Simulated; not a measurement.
# Rb2Te: a single-point run

Aim: a sound single-point run of Rb2Te. The structure is shown as the input types it.

Program: an electronic-structure code. Level of theory: density functional or hybrid calculation with the settings of its input, plane waves (as first typed). These are calculated values, not measurements.

4 further runs of the same task are left out: 1 for a known fault of the program, 3 that didn't finish.

**1. Starting point**

Symmetry: Fm-3m, No. 225, cubic system. Conventional cell: a = 8.552 Å, b = 8.552 Å, c = 8.552 Å, α = 90.00°, β = 90.00°, γ = 90.00°. Around Te (site symmetry m-3m) lie 8 Rb at 3.70 Å. Rb (site symmetry -43m) has 4 Te at 3.70 Å as nearest neighbours.

Coordinates:

```
Te Rb
1.0
     0.00000    4.27617    4.27617
     4.27617    0.00000    4.27617
     4.27617    4.27617    0.00000
Te Rb
1 2
Direct
  0.00000 0.00000 0.00000
  0.25000 0.25000 0.25000
  0.75000 0.75000 0.75000
```

**2. The calculation**

Input file input.yaml:

```yaml
crystal:
  lattice:
    - [0.0, 4.2761695333, 4.2761695333]
    - [4.2761695333, 0.0, 4.2761695333]
    - [4.2761695333, 4.2761695333, 0.0]
  atoms:
    - { symbol: Te, position: [0.0, 0.0, 0.0] }
    - { symbol: Rb, position: [0.25, 0.25, 0.25] }
    - { symbol: Rb, position: [0.75, 0.75, 0.75] }
kpoints:
  mp_grid: { grid: [4, 4, 4] }
hamiltonian:
  xc: pbe
scf:
  occupations: { method: fixed }
  n_extra_bands: 4
  convergence: { dr2_threshold: 0.01 }
  max_iter: 94
output:
  forces: true
  stress: true
  eigenvalues: true
```

Launch:

```console
> dft run input.yaml --threads 4 --pin off --max-ram 3686MiB --backend cpu --events-out ev --progress --plain --runs-dir out
```

**Question.** How will this run end, and is anything wrong with its input?

The program finished normally, with warnings (force scf threshold loose, stress scf threshold loose). Its log warns: «scf.convergence.dr2_threshold = 1e-2 eV is looser than this run's default, which is 1e-7 eV or tighter. The error in the forces grows as the threshold's square root ...»

The threshold asked is loose, but the program put off the close and ended at dr2 = 4.7e-10, so little accuracy was lost here.

Run again and compare: delete scf.convergence.dr2_threshold (the default then holds).

Run times: of two timed runs behind this (inputs of 3 atoms), the shorter needed 2.1 s of wall time and the longer 3 s, on 4 threads (processor not recorded). Of these: PBE single point, 2.1 s. The program was a development build.
